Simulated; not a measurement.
# Structures of RuPb₃: which is lowest?

Plane-wave DFT with scalar-relativistic PAW potentials, cutoff 420 eV, Γ-centred meshes chosen by cell and gap, Gaussian smearing with energies taken to zero width. Every cell was relaxed (cell and atoms) in a run of its own, within the symmetry of its start. Functional: PBE.

Relaxed structures (starts from databases or built by putting these elements on another compound's sites):
A. R-3c, 8 atoms in the computed cell, a = 6.199 Å, c = 20.450 Å; sites (symmetry × multiplicity) Ru -3. × 6, Pb .2 × 18; start: built
B. P6_3/mmc, 8 atoms in the computed cell, a = 9.114 Å, c = 3.345 Å; sites (symmetry × multiplicity) Ru -6m2 × 2, Pb mm2 × 6; start: built
C. Pm-3m, 4 atoms in the computed cell, a = 4.651 Å; sites (symmetry × multiplicity) Ru m-3m × 1, Pb 4/mm.m × 3; start: built

Question: Rank them by energy. Could pressure change the order?

Answer:
| structure | group | E − E(lowest) (meV/atom) | V (Å³/atom) | gap on mesh (eV) |
| --- | --- | --- | --- | --- |
| A | R-3c | 0.0 | 28.36 | 0.00 |
| B | P6_3/mmc | 59 | 30.08 | 0.00 |
| C | Pm-3m | 324 | 25.15 | 0.00 |

A is lowest, 59 meV/atom under B. C is denser by 3.21 Å³/atom, so pressure favours it: ΔE/ΔV, with ΔE in eV and 1 eV/Å³ = 160.2 GPa, gives about 16 GPa for equal enthalpy if both cells were rigid; at such pressures compression changes ΔV much, so this is a scale only. Other structures may lie lower than all of these, and vibrations aren't counted.

Spin-orbit coupling is left out, which matters for the bands of heavy elements. For Tl, Pb and Bi spin-orbit coupling shifts energies too.

Cost: 3 timed runs behind this (PBE cell relaxation; inputs of 4 to 8 atoms) took 43 s to 11 min of wall time each, on one thread of Arm Neoverse V1 or Arm Neoverse V2. Launch command: `dft run input.yaml --threads 1 --pin off --max-ram 2560MiB --backend cpu --events-out ev --progress --plain --runs-dir out`. The hosts were shared, so the times are rough. The program was a development build.
